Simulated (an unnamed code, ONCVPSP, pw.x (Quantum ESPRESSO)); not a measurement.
P (Z = 15): does the ONCV potential hold in the solid?

| Quantity | Value |
| --- | --- |
| Element | phosphorus |
| Generator | ONCVPSP 4.0.1.1 (patched build) |
| Type | optimised norm-conserving Vanderbilt (ONCV) |
| Functional | PBEsol |
| Relativity | scalar-relativistic |
| Frozen core | [Ne] |
| Valence charge | 5 |
| Reference configuration | 3s2 3p3 |
| Partial waves | 3s: rc 1.70 bohr, ncon 3, nbas 6, qcut 3.8 1/bohr, 1 projector; 3p: rc 1.60 bohr, ncon 4, nbas 9, qcut 5.2 1/bohr, 1 projector; d scattering state at 0.03 Ha: rc 1.35 bohr, ncon 4, nbas 8, qcut 8.1 1/bohr, 2 projectors, debl 1.9 Ha |
| Local potential | polynomial inside 1.00 bohr (lpopt 5, dvloc0 3 Ha) |
| Core correction | Teter function, fcfact 3.75, rcfact 1.25 |

Atomic tests: cutoffs needed: 13 Ha and 32 Ha (the cutoffs (Ha) at which the residual kinetic energy of the hardest occupied pseudo-wave falls to 1 and 0.1 mHa per electron); ghost test: no bound ghost flagged; no localised positive-energy state flagged; largest excitation error: +125 meV (all-electron minus pseudo) for 3s2 3p0, out of 4 test configurations.

Crystal test: bcc P in pw.x 7.5, no spin, 15³ k-points, Fermi–Dirac smearing 0.01 Ry, cutoffs 75/300 Ry. The reference is all-electron LAPW (unnamed code) with the same functional, mesh and smearing; V0 and B0 come from Birch–Murnaghan fits to the pressures at five volumes. Errors are pseudo minus all-electron; Δ is the rms difference of the E(V) curves that follow from these fits, minima aligned, over ±6 % about the mean V0. Mesh and smearing are coarse, so the numbers serve the comparison and aren't converged zero-temperature values; the lattice is a test structure that the element need not adopt.

All-electron: a0 = 3.012 Å (V0 = 13.66 Å³/atom), B0 = 108.0 GPa.

Task: How far does the potential miss the all-electron equation of state?

Result: mean pressure error (GPa): -0.68; a0 (Å): 3.006; a0 error (%): -0.21; B0 error (%): +0.8; Δ (meV/atom): 2.1.

| V (Å³/atom) | P all-electron (GPa) | P pseudo (GPa) |
| --- | --- | --- |
| 13.108 | 4.85 | 4.08 |
| 13.453 | 1.72 | 1.01 |
| 13.798 | -1.04 | -1.71 |
| 14.143 | -3.49 | -4.12 |
| 14.488 | -5.66 | -6.26 |

Task: At the middle volume, how do free energy and pressure move when the wave cutoff is lowered (ecutrho kept at four times it)?

Result:

```csv
cutoff (Ry),shift of F (meV/atom),shift of P (GPa)
34,+42.5,-0.33
45,+27.7,-0.35
60,+5.5,-0.48
```

The run at the middle volume (120 k-points, 6 iterations) took about 21 s on one core of a shared host (Intel(R) Xeon(R) Platinum 8175M CPU @ 2.50GHz, 96 threads, 755 GiB, load 36).
